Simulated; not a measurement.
Notes on CuBIr

```
Ir B Cu
1.0
     0.06229    4.37623    3.20972
     0.05024   -4.49480    3.36934
     4.81379    0.06616   -3.20306
Ir B Cu
4 4 4
Direct
  0.63947 0.59026 0.25811
  0.40526 0.40570 0.71520
  0.06963 0.56072 0.20208
  0.32675 0.87342 0.74246
  0.68796 0.32761 0.98210
  0.35075 0.73148 0.04611
  0.48888 0.61353 0.52262
  0.02635 0.92491 0.46791
  0.85889 0.51823 0.71682
  0.77292 0.15150 0.30348
  0.87627 0.05887 0.76684
  0.28173 0.08630 0.22361
```

Single point with r2SCAN, no spin polarisation. Cutoff 500 eV, PAW datasets, 4×4×4 Γ-centred k mesh, fermi-dirac filling (width 0.1 eV).

At the Fermi level: It is a metal, with about 2.1 states/eV a cell as the mean within 0.25 eV of the Fermi level, mostly Ir d (45 %), B p (21 %) and Cu d (12 %).
Stress: The pressure is 8.4 GPa (compression positive), so with the atoms held at these fractions the cell would first expand; the forces are large, so a full relaxation may end otherwise. The principal stresses -6.5, 12.4, 19.3 GPa differ, so its shape would change too.
Formation energy: 0.09 eV an atom against the elements' usual phases (free molecules for gases, crystals otherwise, with no correction for O₂ or N₂), so at this geometry it isn't bound against them. Relaxing would lower it.
Forces: The largest is on Ir3: 8.23 eV/Å, components (2.81, 4.54, 6.26). It makes 161° with the line to a nearest neighbour, B5 at 1.82 Å, pointing away from it.

Origin: a strained cell with displaced atoms, so it need not be a known compound. Caveats: the k mesh is coarse if the cell is a metal; atoms or cell far from equilibrium.

Timing: the run behind this (12 atoms in its input) took 5.2 min of wall time on 2 threads (processor not recorded). The program was a development build.
